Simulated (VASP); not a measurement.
# Pt: RPA pressure from two volumes

Pt, Im-3m (no. 229), 1 atom in the cell. PBE, RPA total energies; PAW potentials Pt_GW (PBE set).

k mesh of the exchange step: 6 × 6 × 6; Volumes (share of the given one): 0.97, 1.03; Procedure: DFT and exact exchange, then all-in-one ACFDT on the same mesh.

## Input

INCAR.step1:
```
  ALGO = Normal
  EDIFF = 1E-8
  ENCUT = 350
  GGA = PE
  ISMEAR = 0
  KPAR = 8
  LASPH = True
  LCHARG = False
  LREAL = False
  LWAVE = True
  PREC = Accurate
  SIGMA = 0.05
```

INCAR.step2, as INCAR.step1 but for:
```
- ALGO = Normal
- LWAVE = True
+ AEXX = 1.0
+ AGGAC = 0.0
+ ALDAC = 0.0
+ ALGO = Eigenval
+ LHFCALC = True
+ LWAVE = False
+ NELM = 1
+ PRECFOCK = Fast
```

INCAR.step3:
```
  ALGO = ACFDT
  EDIFF = 1E-8
  ENCUT = 350
  ESF_SPLINES = True
  GGA = PE
  ISMEAR = 0
  LASPH = True
  LCHARG = False
  LREAL = False
  LWAVE = False
  NOMEGA = 24
  PREC = Accurate
  PRECFOCK = Fast
  SIGMA = 0.05
```

KPOINTS:
```
Automatic mesh
0
Gamma
  6 6 6
  0 0 0
```

POSCAR.step1:
```
Pt
1.0
   -1.5682166836      1.5682166836      1.5682166836
    1.5682166836     -1.5682166836      1.5682166836
    1.5682166836      1.5682166836     -1.5682166836
Pt
1
Direct
    0.0000000000      0.0000000000      0.0000000000
```

POSCAR.step4:
```
Pt
1.0
   -1.5999063667      1.5999063667      1.5999063667
    1.5999063667     -1.5999063667      1.5999063667
    1.5999063667      1.5999063667     -1.5999063667
Pt
1
Direct
    0.0000000000      0.0000000000      0.0000000000
```

Commands (each step's output is kept before the next begins):
```
cat potpaw_PBE.64/Pt_GW/POTCAR > POTCAR
cp INCAR.step1 INCAR
cp POSCAR.step1 POSCAR
mpirun -np 8 vasp_std > vasp.out
cp INCAR.step2 INCAR
mpirun -np 8 vasp_std > vasp.out
rm WAVECAR CHG
cp INCAR.step3 INCAR
mpirun -np 8 vasp_std > vasp.out
rm WAVECAR CHG
cp INCAR.step1 INCAR
cp POSCAR.step4 POSCAR
mpirun -np 8 vasp_std > vasp.out
cp INCAR.step2 INCAR
mpirun -np 8 vasp_std > vasp.out
rm WAVECAR CHG
cp INCAR.step3 INCAR
mpirun -np 8 vasp_std > vasp.out
```

## Result

- RPA pressure (GPa): -7.6
- Volumes (Å³/atom): 15.427, 16.381
- Energy, smaller less larger volume (meV/atom): -45.4
- Pressure with exact exchange and no correlation (GPa): -5.6
- Pressure from correlation alone (GPa): -2.0
- Pressure in PBE (GPa): -0.9

The pressure is the energy difference between the two volumes (0.97 and 1.03 of the given one) over their difference.

VASP 6.6.1 took 209 s on 8 cores (Intel Xeon 6975P-C (Granite Rapids)), a shared host.
